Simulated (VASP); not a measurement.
# Settings for Be₁₂H: nudged elastic band

Be₁₂H, slab, 13 atoms in the cell. PBE, nudged elastic band; PAW potentials Be, H (PBE set). VASP 6.6.1.

Wanted: barrier within 0.02 eV.

Path: H hops from a fcc site to the next hcp site of Be(0001); Moving images: 3.

The series start from Cutoff ENCUT (eV): 250; k mesh: 4 × 4 × 1; SCF threshold EDIFF (eV): 1e-5; PREC: Normal; LREAL: no. Each series keeps the choices made before it, and each single choice may use up half of a tolerance. Times cover all steps of a run.

## Cutoff ENCUT (eV)

| Cutoff ENCUT (eV) | Barrier (eV) | Time (s) |
|---|---|---|
| 200 | 0.164 | 65 |
| 250 | 0.158 | 84 |
| 300 | 0.159 | 100 |
| 350 | 0.159 | 142 |
| 400 (reference) | 0.159 | 161 |

Chosen: 200, the loosest value from which every tighter one stays within half of the tolerance.

## k mesh

| k mesh | Barrier (eV) | Time (s) |
|---|---|---|
| 2 × 2 × 1 | 0.155 | 57 |
| 3 × 3 × 1 | 0.169 | 55 |
| 4 × 4 × 1 | 0.164 | 65 |
| 5 × 5 × 1 | 0.178 | 81 |
| 6 × 6 × 1 (reference) | 0.162 | 104 |

Chosen: 6 × 6 × 1; the next looser run is off by more than half of the tolerance, so convergence isn't shown beyond this value.

## SCF threshold EDIFF (eV)

| SCF threshold EDIFF (eV) | Barrier (eV) | Time (s) |
|---|---|---|
| 0.001 | 0.163 | 84 |
| 0.0001 | 0.162 | 83 |
| 1e-5 | 0.162 | 104 |
| 1e-6 (reference) | 0.163 | 136 |

Chosen: 0.001.

## PREC

| PREC | Barrier (eV) | Time (s) |
|---|---|---|
| Normal | 0.163 | 84 |
| Accurate | 0.163 | 137 |

Chosen: Normal; no other choice that stays within half of the tolerance saves 30 % of the time.

## LREAL

| LREAL | Barrier (eV) | Time (s) |
|---|---|---|
| no | 0.163 | 84 |
| Auto | 0.162 | 76 |

Chosen: no.

## All choices together

| Input | Barrier (eV) |
|---|---|
| chosen settings | 0.163 |
| reference settings throughout | 0.157 |

The chosen settings stay within the tolerance of the reference run, but the reference itself isn't shown to be converged in: k mesh.

## The input

INCAR.step1:
```
ALGO = Normal ; EDIFF = 0.001
EDIFFG = -0.02 ; ENCUT = 200
IBRION = 2 ; ISIF = 2
ISMEAR = 1 ; KPAR = 3
LASPH = T ; LCHARG = F
LREAL = F ; LWAVE = F
NELM = 100 ; NSW = 100
POTIM = 0.5 ; PREC = Normal
SIGMA = 0.1
```

INCAR.step3:
```
ALGO = Normal ; EDIFF = 0.001
EDIFFG = -0.05 ; ENCUT = 200
IBRION = 1 ; IMAGES = 3
ISMEAR = 1 ; LASPH = T
LCHARG = F ; LREAL = F
LWAVE = F ; NELM = 100
NSW = 200 ; POTIM = 0.3
PREC = Normal ; SIGMA = 0.1
SPRING = -5
```

KPOINTS:
```
Automatic mesh
0
Gamma
  6 6 1
  0 0 0
```

00/POSCAR:
```
Be12H
1.0
    4.5706000000      0.0000000000      0.0000000000
    2.2853000000      3.9582557106      0.0000000000
    0.0000000000      0.0000000000     18.7542000000
Be H
12 1
Selective dynamics
Direct
    0.0000000000      0.0000000000      0.3199283361  F F F
    0.5000000000      0.0000000000      0.3199283361  F F F
    0.0000000000      0.5000000000      0.3199283361  F F F
    0.5000000000      0.5000000000      0.3199283361  F F F
    0.8385907148      0.3307046425      0.4182396574  T T T
    0.3307046425      0.3307046425      0.4182396574  T T T
    0.8333333333      0.8333333333      0.4165801808  T T T
    0.3307046425      0.8385907148      0.4182396574  T T T
    0.0023298090      0.0023298090      0.5179811417  T T T
    0.4953403820      0.0023298090      0.5179811417  T T T
    0.0023298090      0.4953403820      0.5179811417  T T T
    0.5000000000      0.5000000000      0.5110242383  T T T
    0.1666666667      0.1666666667      0.5660566281  T T T
```

01/POSCAR:
```
Be12H
1.0
    4.5706000000      0.0000000000      0.0000000000
    2.2853000000      3.9582557106      0.0000000000
    0.0000000000      0.0000000000     18.7542000000
Be H
12 1
Selective dynamics
Direct
    0.0000000000      0.0000000000      0.3199283361  F F F
    0.5000000000      0.0000000000      0.3199283361  F F F
    0.0000000000      0.5000000000      0.3199283361  F F F
    0.5000000000      0.5000000000      0.3199283361  F F F
    0.8371096390      0.3314428591      0.4176844953  T T T
    0.3317479808      0.3309348427      0.4184784176  T T T
    0.8325633026      0.8337238419      0.4170950390  T T T
    0.3317478813      0.8373171382      0.4184785457  T T T
    0.0001974307     -0.0057054225      0.5165709744  T T T
    0.4960176633      0.0019777247      0.5168613911  T T T
    0.0001966120      0.5055094643      0.5165707971  T T T
    0.4990896680      0.5004680961      0.5127532021  T T T
    0.0841246117      0.2079353702      0.5683173772  T T T
```

02/POSCAR:
```
Be12H
1.0
    4.5706000000      0.0000000000      0.0000000000
    2.2853000000      3.9582557106      0.0000000000
    0.0000000000      0.0000000000     18.7542000000
Be H
12 1
Selective dynamics
Direct
    0.0000000000      0.0000000000      0.3199283361  F F F
    0.5000000000      0.0000000000      0.3199283361  F F F
    0.0000000000      0.5000000000      0.3199283361  F F F
    0.5000000000      0.5000000000      0.3199283361  F F F
    0.8358803148      0.3320566720      0.4172179330  T T T
    0.3327727293      0.3310148451      0.4187057927  T T T
    0.8320023013      0.8340053246      0.4176888014  T T T
    0.3327720864      0.8362126670      0.4187056405  T T T
    0.0021219432     -0.0110430579      0.5159776582  T T T
    0.4976930052      0.0011702913      0.5158450092  T T T
    0.0021228194      0.5089222881      0.5159773795  T T T
    0.4984591092      0.5007536292      0.5143551927  T T T
   -0.0004723813      0.2502344400      0.5687570488  T T T
```

03/POSCAR:
```
Be12H
1.0
    4.5706000000      0.0000000000      0.0000000000
    2.2853000000      3.9582557106      0.0000000000
    0.0000000000      0.0000000000     18.7542000000
Be H
12 1
Selective dynamics
Direct
    0.0000000000      0.0000000000      0.3199283361  F F F
    0.5000000000      0.0000000000      0.3199283361  F F F
    0.0000000000      0.5000000000      0.3199283361  F F F
    0.5000000000      0.5000000000      0.3199283361  F F F
    0.8346898598      0.3326525026      0.4167821600  T T T
    0.3335664799      0.3312348904      0.4189991297  T T T
    0.8317872703      0.8341140921      0.4184759784  T T T
    0.3335659169      0.8351988040      0.4189990133  T T T
    0.0047317464     -0.0111004517      0.5164530763  T T T
    0.4985793470      0.0007229206      0.5148203915  T T T
    0.0047330734      0.5063696459      0.5164528041  T T T
    0.4972062378      0.5013838294      0.5159400789  T T T
   -0.0846525407      0.2923218573      0.5666370727  T T T
```

04/POSCAR:
```
Be12H
1.0
    4.5706000000      0.0000000000      0.0000000000
    2.2853000000      3.9582557106      0.0000000000
    0.0000000000      0.0000000000     18.7542000000
Be H
12 1
Selective dynamics
Direct
    0.0000000000      0.0000000000      0.3199283361  F F F
    0.5000000000      0.0000000000      0.3199283361  F F F
    0.0000000000      0.5000000000      0.3199283361  F F F
    0.5000000000      0.5000000000      0.3199283361  F F F
    0.8333333333      0.3333333333      0.4163540837  T T T
    0.3341696258      0.3316607483      0.4193891101  T T T
    0.8316607483      0.8341696258      0.4193891101  T T T
    0.3341696258      0.8341696258      0.4193891101  T T T
    0.0025347720     -0.0050695441      0.5176450485  T T T
    0.5000000000      0.0000000000      0.5137111428  T T T
    0.0025347720      0.5025347720      0.5176450485  T T T
    0.4949304559      0.5025347720      0.5176450485  T T T
   -0.1666666667      0.3333333333      0.5626859675  T T T
```

POSCAR.step1:
```
Be12H
1.0
    4.5706000000      0.0000000000      0.0000000000
    2.2853000000      3.9582557106      0.0000000000
    0.0000000000      0.0000000000     18.7542000000
Be H
12 1
Selective dynamics
Direct
    0.0000000000      0.0000000000      0.3199283361  F F F
    0.5000000000      0.0000000000      0.3199283361  F F F
    0.0000000000      0.5000000000      0.3199283361  F F F
    0.5000000000      0.5000000000      0.3199283361  F F F
   -0.1666666667      0.3333333333      0.4154855979  T T T
    0.3333333333      0.3333333333      0.4154855979  T T T
   -0.1666666667      0.8333333333      0.4154855979  T T T
    0.3333333333      0.8333333333      0.4154855979  T T T
    0.0000000000      0.0000000000      0.5110428597  T T T
    0.5000000000      0.0000000000      0.5110428597  T T T
    0.0000000000      0.5000000000      0.5110428597  T T T
    0.5000000000      0.5000000000      0.5110428597  T T T
    0.1666666667      0.1666666667      0.5377035544  T T T
```

POSCAR.step2:
```
Be12H
1.0
    4.5706000000      0.0000000000      0.0000000000
    2.2853000000      3.9582557106      0.0000000000
    0.0000000000      0.0000000000     18.7542000000
Be H
12 1
Selective dynamics
Direct
    0.0000000000      0.0000000000      0.3199283361  F F F
    0.5000000000      0.0000000000      0.3199283361  F F F
    0.0000000000      0.5000000000      0.3199283361  F F F
    0.5000000000      0.5000000000      0.3199283361  F F F
   -0.1666666667      0.3333333333      0.4154855979  T T T
    0.3333333333      0.3333333333      0.4154855979  T T T
   -0.1666666667      0.8333333333      0.4154855979  T T T
    0.3333333333      0.8333333333      0.4154855979  T T T
    0.0000000000      0.0000000000      0.5110428597  T T T
    0.5000000000      0.0000000000      0.5110428597  T T T
    0.0000000000      0.5000000000      0.5110428597  T T T
    0.5000000000      0.5000000000      0.5110428597  T T T
   -0.1666666667      0.3333333333      0.5377035544  T T T
```

Commands (each step's output is kept before the next begins):
```
cat potpaw_PBE.64/Be/POTCAR potpaw_PBE.64/H/POTCAR > POTCAR
cp INCAR.step1 INCAR
cp POSCAR.step1 POSCAR
mpirun -np 3 vasp_std > vasp.out
cp POSCAR.step2 POSCAR
mpirun -np 3 vasp_std > vasp.out
# 00 and 04 hold the relaxed ends; the images between are interpolated (pair-distance (IDPP))
cp INCAR.step3 INCAR
mpirun -np 3 vasp_std > vasp.out
```

Limits: the slab is thin and the surface cell small, so the value carries both errors.

The chosen input took VASP 6.6.1 84 s on 3 cores (Intel Xeon 6975P-C (Granite Rapids)), a shared host.
